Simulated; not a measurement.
## Li started on a Zr site in cubic perovskite BaZrO3, 40 atoms, charge 0

Computed with an electronic-structure code, DFT, PBEsol, PAW, plane waves.

Command:

```sh
dft run in.yaml --threads 8 --pin off --max-ram 118750MiB --runs-dir r --events-out ev --progress --plain --backend cuda --devices 0, --max-vram 170GiB
```

The input less its lattice and atoms (starting moments on atoms near the defect: 1 μB in all):

```yaml
crystal:
  symmetry: { detect: false }
kpoints:
  mp_grid: { grid: [1, 1, 1], shift: [0.25, 0.25, 0.25] }
hamiltonian:
  xc: pbesol
magnetization:
  spin_polarized: true
  initial_magnetization: 1
  spin_locking: { lock_magnetization: hard }
scf:
  occupations: { method: fermi_dirac, width: 0.01 }
relax:
  f_tol: 0.03
  max_steps: 80
  escape_saddle: false
  adjacent_minimum: "off"
output:
  forces: true
  eigenvalues: true
  populations: true
```

Start:

```xyz
40
Lattice="8.3620 0.0000 0.0000 0.0000 8.3620 0.0000 0.0000 0.0000 8.3620" Properties=species:S:1:pos:R:3 pbc="T T T"
Ba    8.3531    0.0476    0.0266
Ba    8.3550    8.3390    4.1625
Ba    8.3466    4.1809    0.0313
Ba    0.0082    4.1682    4.2123
Ba    4.1896    0.0194    8.3556
Ba    4.2097    8.3259    4.1333
Ba    4.2130    4.1821    0.0184
Ba    4.1678    4.1963    4.1796
Li    2.1026    2.0986    2.0492
Zr    2.0998    2.0999    6.2938
Zr    2.0809    6.2760    2.1294
Zr    2.1011    6.2554    6.2855
Zr    6.2864    2.1165    2.0843
Zr    6.2525    2.1058    6.2837
Zr    6.2667    6.2446    2.1210
Zr    6.2782    6.2753    6.2634
O     2.0884    2.0750    8.3385
O     2.0705    2.0619    4.2155
O     2.0867    6.2530    8.3546
O     2.0656    6.2758    4.1855
O     6.2556    2.1038    8.3553
O     6.2748    2.0649    4.2031
O     6.3117    6.2561    8.3215
O     6.2740    6.2777    4.1912
O     8.3206    2.0800    2.1082
O     0.0214    2.1081    6.2896
O     0.0162    6.2438    2.1096
O     8.3617    6.3009    6.3151
O     4.1987    2.0592    2.0925
O     4.1936    2.0702    6.2593
O     4.1803    6.2789    2.0743
O     4.1770    6.2707    6.2745
O     2.0820    0.0110    2.0865
O     2.0864    8.3328    6.2765
O     2.0884    4.1855    2.0947
O     2.0964    4.1586    6.2668
O     6.2770    0.0348    2.0956
O     6.2716    0.0351    6.2483
O     6.2322    4.1561    2.0763
O     6.2371    4.2057    6.2544
```

Steps:

```json
{"step": "start", "energy less the first (eV)": "0.000", "largest force component (eV/Å)": "1.108"}
{"step": "1", "energy less the first (eV)": "-0.518", "largest force component (eV/Å)": "0.411"}
{"step": "2", "energy less the first (eV)": "-0.550", "largest force component (eV/Å)": "0.247"}
{"step": "3", "energy less the first (eV)": "-0.604", "largest force component (eV/Å)": "0.140"}
{"step": "4", "energy less the first (eV)": "-0.610", "largest force component (eV/Å)": "0.085"}
{"step": "5", "energy less the first (eV)": "-0.613", "largest force component (eV/Å)": "0.068"}
{"step": "6", "energy less the first (eV)": "-0.615", "largest force component (eV/Å)": "0.038"}
{"step": "7", "energy less the first (eV)": "-0.616", "largest force component (eV/Å)": "0.020"}
```

A structure on the way, about -0.55 eV from the start:

```xyz
40
Lattice="8.3620 0.0000 0.0000 0.0000 8.3620 0.0000 0.0000 0.0000 8.3620" Properties=species:S:1:pos:R:3 pbc="T T T"
Ba    0.0357    0.0295    0.0395
Ba    0.0850    0.0752    4.0850
Ba    0.0749    4.0886    0.0807
Ba    0.1126    4.1032    4.1056
Ba    4.0732    0.0877    0.0990
Ba    4.0964    0.0914    4.1138
Ba    4.1034    4.1076    0.1143
Ba    4.1487    4.1534    4.1571
Li    2.1040    2.0917    2.0742
Zr    2.0899    2.0884    6.2830
Zr    2.0891    6.2698    2.0977
Zr    2.0924    6.2748    6.2753
Zr    6.2801    2.0944    2.0950
Zr    6.2679    2.0847    6.2803
Zr    6.2670    6.2765    2.0979
Zr    6.2716    6.2665    6.2758
O     1.9965    2.0196    8.3149
O     2.1729    2.1480    4.2367
O     2.0821    6.2280    8.3614
O     2.0859    6.2990    4.1830
O     6.2367    2.0982    0.0049
O     6.3126    2.0857    4.1888
O     6.2718    6.2638    0.0040
O     6.2707    6.2746    4.1769
O     8.3109    2.0213    2.0065
O     8.3601    2.0913    6.2452
O     8.3603    6.2299    2.0871
O     0.0017    6.2545    6.2688
O     4.2318    2.1683    2.2041
O     4.1839    2.0845    6.3012
O     4.1790    6.3139    2.0796
O     4.1752    6.2699    6.2757
O     1.9964    8.3023    2.0056
O     2.0813    8.3566    6.2479
O     2.1823    4.2327    2.1628
O     2.0902    4.1786    6.2935
O     6.2490    0.0013    2.0852
O     6.2773    0.0029    6.2716
O     6.2868    4.1872    2.0895
O     6.2676    4.1738    6.2624
```

End:

```xyz
40
Lattice="8.3620 0.0000 0.0000 0.0000 8.3620 0.0000 0.0000 0.0000 8.3620" Properties=species:S:1:pos:R:3 pbc="T T T"
Ba    0.0598    0.0605    0.0656
Ba    0.0770    0.0760    4.0993
Ba    0.0750    4.0953    0.0803
Ba    0.0891    4.1069    4.1126
Ba    4.0946    0.0747    0.0814
Ba    4.1044    0.0882    4.1112
Ba    4.1086    4.1070    0.0944
Ba    4.1214    4.1195    4.1267
Li    2.0894    2.0902    2.0926
Zr    2.0912    2.0903    6.2773
Zr    2.0908    6.2709    2.0942
Zr    2.0910    6.2709    6.2750
Zr    6.2720    2.0904    2.0952
Zr    6.2719    2.0894    6.2757
Zr    6.2714    6.2715    2.0950
Zr    6.2718    6.2709    6.2751
O     2.0603    2.0592    8.3155
O     2.1194    2.1168    4.2341
O     2.0857    6.2475    8.3605
O     2.0908    6.2897    4.1876
O     6.2493    2.0937    8.3611
O     6.2898    2.0837    4.1883
O     6.2705    6.2637    0.0044
O     6.2685    6.2757    4.1805
O     8.3115    2.0633    2.0578
O     8.3571    2.0933    6.2614
O     8.3568    6.2453    2.0907
O     0.0017    6.2608    6.2665
O     4.2297    2.1157    2.1312
O     4.1846    2.0831    6.2843
O     4.1839    6.2942    2.0840
O     4.1779    6.2750    6.2766
O     2.0506    8.3096    2.0561
O     2.0843    8.3566    6.2612
O     2.1299    4.2292    2.1305
O     2.0923    4.1839    6.2830
O     6.2614    8.3571    2.0867
O     6.2756    0.0007    6.2760
O     6.2758    4.1843    2.0936
O     6.2682    4.1767    6.2701
```

The run converged.

Time: 9.7 s of wall time on one NVIDIA GB200 with 8 processor threads, on a host shared with other runs; peak host memory 1.8 GiB.

Q: How much energy did the relaxation gain, and which atom moved most?

A: 0.62 eV in 7 steps, from a start with small random displacements (the gain also holds any tilting of the ideal host); atom 6 (Ba) moved 0.16 Å, the median atom 0.04 Å (drift of the whole cell removed).

The moment started at 1 μB and ended at 1.0 μB; no other spin state is shown. The one k point has no symmetry partners, which can distort the end along one axis.
